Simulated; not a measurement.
Structure: Al3BSb4, ordered on the zincblende lattice (I-42m) with 8 atoms a cell, at its r2SCAN minimum. The symmetry is I-42m (No. 121, tetragonal); conventional cell a = 5.964 Å, c = 11.837 Å, 26.31 Å³ an atom. B is surrounded by 4 Sb at 2.32 Å; Sb is surrounded by 1 B at 2.32 Å and 3 Al at 2.65–2.71 Å; Al is surrounded by 4 Sb at 2.65 Å; Al is surrounded by 4 Sb at 2.71 Å.

```cif
data_structure
_symmetry_space_group_name_H-M 'P 1'
_symmetry_Int_Tables_number 1
_cell_length_a 7.2673
_cell_length_b 7.2673
_cell_length_c 7.2673
_cell_angle_alpha 131.550
_cell_angle_beta 131.550
_cell_angle_gamma 70.940
_cell_volume 210.50
loop_
_atom_site_label
_atom_site_type_symbol
_atom_site_fract_x
_atom_site_fract_y
_atom_site_fract_z
_atom_site_occupancy
B1 B 0.00000 0.00000 0.00000 1
Sb1 Sb 0.33828 0.33828 0.44544 1
Al1 Al 0.75000 0.25000 0.50000 1
Sb2 Sb 0.10715 0.66172 0.00000 1
Al2 Al 0.50000 0.50000 0.00000 1
Sb3 Sb 0.89285 0.89285 0.55456 1
Al3 Al 0.25000 0.75000 0.50000 1
Sb4 Sb 0.66172 0.10715 0.00000 1
```

4 runs of the program on this cell differ in the functional (and in the settings that go with it). Levels are in eV from each run's valence top; v1 is the last filled band, c1 the first empty one.

Run A, mean stress -0.6 GPa (compression positive):
```tsv
point	v2	v1	c1	c2
Γ	0.00	0.00	1.98	2.06
X	-1.01	-0.87	1.92	2.77
P	-1.11	-0.88	2.62	2.85
```

Run B, mean stress +1.1 GPa (compression positive):
```tsv
point	v2	v1	c1	c2
Γ	0.00	0.00	0.80	0.91
X	-0.90	-0.76	0.73	1.49
P	-0.98	-0.77	1.40	1.57
```

Run C, mean stress 0.0 GPa (compression positive):
```tsv
point	v2	v1	c1	c2
Γ	0.00	0.00	1.06	1.15
X	-0.97	-0.82	0.98	1.90
P	-1.04	-0.83	1.59	1.93
```

Run D, mean stress -0.5 GPa (compression positive):
```tsv
point	v2	v1	c1	c2
Γ	0.00	0.00	1.36	1.44
X	-0.98	-0.84	1.31	2.15
P	-1.08	-0.86	1.99	2.23
```

Q: Match the runs to PBE, r2SCAN, HSE06, PBE0.

A: A is PBE0, B is PBE, C is r2SCAN, D is HSE06. In order of the gap: PBE 0.73, r2SCAN 0.98, HSE06 1.31, PBE0 1.92 eV. The stress vanishes for r2SCAN, which relaxed the cell.

Values at 0 K without nuclear motion; spin polarisation is off, and the phase may be a hypothetical one.

No spin-orbit coupling is included; it can move band edges with weight on the heavy atoms by tenths of an eV.

The stress of a hybrid is loosely converged in these runs.

Wall-clock times with 8 atoms in the input: r2SCAN single point, 15 s; PBE band structure, 16 s; PBE relaxation, 37 s; r2SCAN relaxation, 58 s; PBE0 single point, 3.1 min; HSE06 single point, 3.1 min. They ran on 4 threads of Arm Neoverse V2. Launch command: `dft run input.yaml --threads 4 --pin off --max-ram 6451MiB --backend cpu --events-out ev --progress --plain --runs-dir out`. This isn't a like-for-like benchmark. The hosts were shared, so the times are rough. The program was a development build.
